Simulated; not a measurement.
All numbers below come from an electronic-structure code, DFT PBE, scalar-relativistic, plane waves, PAW. All cells share a 420 eV cutoff and Γ-centred k meshes spaced at most about 0.3 Å⁻¹ (about 0.25 or finer for metals, 2π included). No spin polarisation.

Temperature and zero-point effects are left out.

Compare these two cells of La2HfO2, each relaxed at this level.

A.

```
CELL_PARAMETERS angstrom
-2.59374 2.59374 4.54404
2.59374 -2.59374 4.54404
2.59374 2.59374 -4.54404
ATOMIC_POSITIONS crystal
La 0.75000 0.25000 0.50000
La 0.25000 0.75000 0.50000
Hf 0.00000 0.00000 0.00000
O 0.77934 0.77934 0.00000
O 0.22066 0.22066 0.00000
```

B.

```
CELL_PARAMETERS angstrom
3.97241 0.00000 0.00000
-1.98620 3.44021 0.00000
0.00000 0.00000 9.20870
ATOMIC_POSITIONS crystal
La 0.66667 0.33333 0.70321
La 0.66667 0.33333 0.29679
Hf 0.00000 0.00000 0.00000
O 0.00000 0.00000 0.77640
O 0.00000 0.00000 0.22360
```

Question: Which form is favoured at zero pressure, and by what margin per atom?

Answer: B is lower, by 152 meV/atom. A has space group I4/mmm (No. 139), 24.5 Å³/atom and no gap on its mesh; B has space group P-6m2 (No. 187), 25.2 Å³/atom and no gap. Counting O atoms around Hf and La (those within 1.25 times the shortest such distance or 1.15 times the sum of covalent radii), A has La 4, Hf 2 and B has La 3, Hf 2. In A, La is surrounded by 4 O at 2.61 Å and 4 Hf at 3.45 Å; Hf has 2 O at 2.01 Å and 8 La at 3.45 Å; O is surrounded by 1 Hf at 2.01 Å and 4 La at 2.61 Å. In B, La has 3 O at 2.39 Å and 3 Hf at 3.57 Å; Hf is surrounded by 2 O at 2.06 Å and 6 La at 3.57 Å; around O lie 1 Hf at 2.06 Å and 3 La at 2.39 Å. Both come from invented guesses. The lowest form computed isn't among them: it has space group Cmmm (No. 65), 22.9 Å³/atom and lies 64 meV/atom below the best shown.

Spin–orbit coupling, which can matter for Hf, is left out. Cells relaxed within their symmetry can be saddle points. Some structure types and database cells were kept out of the candidates from the start, so a known form may be missing.

B is favoured over A by 152 meV/atom although it is the less dense of the two, so closer packing can't explain the order. The likelier cause is the La–O bonding: the contacts shorten from 2.61 Å in A, which is stretched for an La–O bond, to 2.39 Å in B, a normal ionic length. Fewer but stronger contacts probably outweigh the slightly longer Hf–O bonds and the longer Hf–La distances, both of which would by themselves favour A.

The lack of a gap in either cell fits the composition. Oxygen is too scarce to take up all the valence electrons of La and Hf, and the remainder should occupy metal states, largely of d character, that can support metal–metal bonding. B is still not the ground state, since the Cmmm form is both lower in energy and denser. Nor does the ordering of these polymorphs show that so reduced an oxide would resist separating into a more oxygen-rich oxide and metal.
